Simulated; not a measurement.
These are results of DFT PBE, scalar-relativistic, plane waves, PAW, not measurements. Cutoff 420 eV, Γ-centred meshes of about 0.25 Å⁻¹ or finer for metals and 0.3 Å⁻¹ for insulators (2π included), Gaussian smearing. No spin polarisation. Cell and atoms relax within the symmetry of the start, first on a coarse mesh.

One candidate of a structure search for PtBr2 was built on the sites of a database cell of Ag2S (P2_1), with a guessed size:

Space group P2_1 (No. 4). a = 4.619 Å, b = 6.294 Å, c = 6.248 Å, α = 90.00°, β = 102.08°, γ = 90.00°
```csv
atom,site,symmetry,x,y,z
Pt,2a,1,0.3128,0.7313,0.7955
Br,2a,1,0.0821,0.0526,0.9953
Br,2a,1,0.9895,0.4662,0.5192
```

Q: Where does the relaxation end?

A: It goes from P2_1 at 29.6 Å³/atom to P2_1 at 33.8 Å³/atom. Conventional cell: a = 4.717 Å, b = 6.565 Å, c = 6.565 Å, β = 93.0°. Pt is surrounded by 4 Br at 2.47 Å; around Br on its first site lie 2 Pt at 2.47 Å; around Br on its second site lie 2 Pt at 2.47 Å.

```cif
data_structure
_symmetry_space_group_name_H-M 'P2_1'
_symmetry_Int_Tables_number 4
_cell_length_a 4.7169
_cell_length_b 6.5654
_cell_length_c 6.5646
_cell_angle_alpha 90.000
_cell_angle_beta 92.974
_cell_angle_gamma 90.000
_cell_volume 203.02
loop_
_atom_site_label
_atom_site_type_symbol
_atom_site_symmetry_multiplicity
_atom_site_Wyckoff_symbol
_atom_site_fract_x
_atom_site_fract_y
_atom_site_fract_z
_atom_site_occupancy
Pt1 Pt 2 a 0.49971 0.25004 0.24997 1
Br1 Br 2 a 0.35922 0.94532 0.04946 1
Br2 Br 2 a 0.35973 0.55465 0.44040 1
```

Q: Compare it with the best structure found for PtBr2 at this level.

A: It lies 185 meV/atom above the lowest cell, which is no proven ground state. Space group P-1 (No. 2), triclinic, a = 5.624 Å, b = 6.901 Å, c = 7.022 Å, α = 81.9°, β = 70.7°, γ = 76.1°. Pt on its first site has 4 Br at 2.45 Å; around Pt on its second site lie 4 Br at 2.45 Å; Br on its first site is surrounded by 2 Pt at 2.45 Å; Br on its second site is surrounded by 2 Pt at 2.45 Å. Counting Br atoms around Pt (those within 1.25 times the shortest such distance or 1.15 times the sum of covalent radii), the guess's end and the lowest cell both have Pt 4. The lowest cell has 41.5 Å³/atom and a gap of 1.06 eV on its mesh, against a gap of 0.09 eV for the guess's end.

No dispersion correction is applied, so the spacing and binding between layers, chains or molecules are poorly described (P2_1, P-1), and this can change margins and order among such cells. These runs have no spin–orbit coupling, which can matter for Pt. Kohn–Sham gaps at this level usually fall short of measured ones. Small gaps are read on the mesh alone, and bands can cross between its points. The guess's end is held by its symmetry and can be a saddle point. Some types were kept out of the candidates beforehand, so the set may lack a known form.

Run times: 3 of the runs behind this (PBE cell relaxation; inputs of 6 atoms) needed 1.8 to 3.8 min of wall time each, on one thread of Intel Xeon at 2.7 GHz. Launch command: `dft run input.yaml --threads 1 --pin off --max-ram 2560MiB --backend cpu --events-out ev --progress --plain --runs-dir out`. The hosts were shared, so the times are rough. The program was a development build.
